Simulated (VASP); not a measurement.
P: density of states with PBE

Crystal: P.

```
CELL_PARAMETERS angstrom
0.00000 1.93787 1.93787
1.93787 0.00000 1.93787
1.93787 1.93787 0.00000
ATOMIC_POSITIONS crystal
P 0.00000 0.00000 0.00000
```

This isn't the form of P at room conditions, which is orthorhombic.

```
Program                 : VASP 6.6.1
Task                    : density of states
Functional              : PBE
Potentials or basis     : VASP PAW PBE potentials, release 64 (P)
Cutoff                  : 520 eV
k mesh                  : 20 × 20 × 20
Occupations             : fermi-dirac, width 0.05 eV
Spin                    : no spin polarisation
Dipole correction       : no
k mesh for the DOS      : 30 × 30 × 30
Occupations for the DOS : tetrahedron
Further INCAR settings  : ALGO = Normal; EDIFF = 1e-07
```

```yaml
Valence_electrons_inside_the_program's_atomic_spheres: P 2.31
```

Levels at points of the mesh, in eV from the Fermi level:
```tsv
k point	band 1	band 2	band 3	band 4	band 5	band 6
(0.00, 0.00, 0.00)	-16.34	6.77	6.77	6.77	11.42	11.42
(0.50, 0.00, 0.00)	-10.51	-8.03	4.79	4.79	10.49	10.49
(0.50, 0.50, 0.00)	-7.88	-6.70	0.68	0.68	4.38	5.01
```

States per cell in windows of 0.5 eV (zero at the Fermi level; states under -8 eV left out):
```tsv
from (eV)	total	P1_p	P1_s	P1_d
-8.0	0.14	0.01	0.06	0.00
-7.5	0.08	0.02	0.01	0.00
-7.0	0.10	0.03	0.01	0.00
-6.5	0.14	0.05	0.01	0.00
-6.0	0.21	0.07	0.01	0.00
-5.5	0.23	0.08	0.02	0.00
-5.0	0.21	0.07	0.03	0.00
-4.5	0.19	0.06	0.03	0.00
-4.0	0.20	0.07	0.02	0.00
-3.5	0.23	0.08	0.02	0.00
-3.0	0.20	0.07	0.02	0.00
-2.5	0.21	0.07	0.02	0.00
-2.0	0.22	0.08	0.02	0.00
-1.5	0.25	0.09	0.02	0.00
-1.0	0.24	0.09	0.02	0.00
-0.5	0.25	0.10	0.02	0.00
0.0	0.30	0.12	0.02	0.00
0.5	0.31	0.14	0.01	0.00
1.0	0.30	0.14	0.01	0.00
1.5	0.29	0.13	0.01	0.00
2.0	0.30	0.14	0.01	0.00
2.5	0.26	0.13	0.01	0.00
3.0	0.24	0.13	0.01	0.00
3.5	0.25	0.14	0.01	0.00
4.0	0.22	0.12	0.00	0.00
4.5	0.21	0.11	0.00	0.00
5.0	0.21	0.09	0.01	0.00
5.5	0.18	0.07	0.01	0.00
6.0	0.18	0.06	0.01	0.00
6.5	0.15	0.03	0.01	0.00
7.0	0.17	0.01	0.01	0.00
7.5	0.18	0.02	0.01	0.00
```

Run time: 54 s on 1 thread of AMD EPYC 7R43 64-Core Processor (Zen 3) (shared host), peak memory 0.13 GiB.
